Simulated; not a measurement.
The elements of this relaxed trial crystal are hidden behind letters.

```
lattice vectors (Å)
  -2.2073    2.2073    4.3759
   2.2073   -2.2073    4.3759
   2.2073    2.2073   -4.3759
fractional positions
X 0.3343 0.3343 0.0000
X 0.6657 0.6657 0.0000
Z 0.0000 0.0000 0.0000
Q 0.7500 0.2500 0.5000
Q 0.2500 0.7500 0.5000
```

Level of theory: DFT PBE, scalar-relativistic, plane waves, PAW. Plane waves to 420 eV, a 12×12×12 mesh through Γ for the 5-atom cell and 0.10 eV Gaussian smearing; collinear spin.

* Space group: I4/mmm (No. 139)
* Conventional cell: a = 4.415 Å, c = 8.752 Å
* Volume per atom: 17.06 Å³
* Density: 3.88 g/cm³
* Formation energy: +0.27 eV/atom
* Gap on the 12×12×12 mesh of the 5-atom cell: 0 eV (a metal)
* Net moment per atom: 0.37 μB

Energies are uncorrected and count from the elements' standard states at the same level.

Problem. X is an s-block element of period 4, Z is a d-block element of period 5 and Q is a p-block element of period 2. Which elements are they?

Solution. X = Ca, Z = Zr, Q = N, so the formula is Ca2ZrN2. Density times volume gives a mean mass of 3.88 × 17.06/1.6605 = 39.9 u per atom, and this set has 39.9 u. Ca has 4 N at 2.33 Å, 1 Ca at 2.90 Å, 1 Zr at 2.93 Å, 4 Zr at 3.44 Å and 4 Ca at 3.45 Å; around Zr lie 2 Ca at 2.93 Å, 8 N at 3.11 Å and 8 Ca at 3.44 Å; around N lie 4 Ca at 2.33 Å, 4 Zr at 3.11 Å and 4 N at 3.12 Å. Other sets within the hints have nearly the same mass, so mass alone doesn't settle it; this one was computed.

Another magnetic order may lie lower. A structure relaxed within its symmetry needn't be a true minimum. Another cell of Ca2ZrN2 relaxed alike but without spin, in P-3m1, lies 1.44 eV/atom lower, so this cell isn't the stable form at this level.

Wall time of the runs with 5 atoms in the input, where recorded: PBE single point (2 runs), 1.8 to 7.3 s each; PBE cell relaxation (3 runs), 14 s to 3.3 min each. They ran on one thread of AMD EPYC 9R45 (Zen 5). Launch command: `dft run input.yaml --threads 1 --pin off --max-ram 2560MiB --backend cpu --events-out ev --progress --plain --runs-dir out`. This isn't a like-for-like benchmark. The hosts were shared, so the times are rough. The program was a development build.
